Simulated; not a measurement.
Computed with an electronic-structure code, DFT PBE, scalar-relativistic, plane waves, PAW. The screen uses 420 eV, coarse Γ-centred meshes (up to 0.6 Å⁻¹ on the start cell), Gaussian smearing of 0.2 eV, tolerances of 0.08 eV/Å and 0.8 GPa and 16 steps at most, with the symmetry of each start kept. No spin polarisation. Energies are free energies per atom, good to about 0.1 eV/atom between metallic cells, end volumes are rough, and groups of ends are read at 0.1 Å.

Two unrelaxed guesses for HfNb3O3:

A.

```
Hf Nb O
1.0
     4.77352    0.00000    0.00000
    -2.38676    4.13399    0.00000
     0.00000    0.00000    5.41977
Hf Nb O
1 3 3
Direct
  0.00000 0.00000 0.50000
  0.50000 0.00000 0.00000
  0.00000 0.50000 0.00000
  0.50000 0.50000 0.00000
  0.50000 0.00000 0.50000
  0.00000 0.50000 0.50000
  0.50000 0.50000 0.50000
```

B.

```
Hf Nb O
1.0
     4.63800    0.00000    0.00000
     0.00000    4.63800    0.00000
     0.00000    0.00000    4.63800
Hf Nb O
1 3 3
Direct
  0.00000 0.00000 0.00000
  0.50000 0.00000 0.00000
  0.00000 0.50000 0.00000
  0.00000 0.00000 0.50000
  0.50000 0.00000 0.50000
  0.50000 0.50000 0.00000
  0.00000 0.50000 0.50000
```

Question: Compare their energies before and after the relaxation.

Answer: As given, B is lower by 0.23 eV/atom. Relaxed, A is lower by 1.02 eV/atom, so the order turns round. A goes from P6/mmm at 15.3 Å³/atom to P6/mmm at 14.9 Å³/atom and gains 1.33 eV/atom. B goes from Pm-3m at 14.3 Å³/atom to Pm-3m at 15.7 Å³/atom and gains 0.07 eV/atom. The closest pair in A goes from Hf–O, Nb–Nb and O–O at 2.39 Å to Nb–O at 1.97 Å. The closest pair in B goes from Hf–Nb and Nb–O at 2.32 Å to Hf–Nb and Nb–O at 2.39 Å. At the end: counting O atoms around Hf and Nb (those within 1.25 times the shortest such distance or 1.15 times the sum of covalent radii; the shortest distance is added where it is long for a bond), A has Hf 6, Nb 2 and B has Hf 12 from 3.4 Å, Nb 4. The lowest end among all the guesses of this search lies 0.33 eV/atom under the better of the two.

These runs have no spin–orbit coupling, which can matter for Hf.

Of two of the runs behind this (PBE cell relaxation; inputs of 7 atoms), the shorter needed 17 s of wall time and the longer 40 s, on one thread of Intel Xeon at 2.7 GHz. Launch command: `dft run input.yaml --threads 1 --pin off --max-ram 2560MiB --backend cpu --events-out ev --progress --plain --runs-dir out`. The hosts were shared, so the times are rough. The program was a development build.
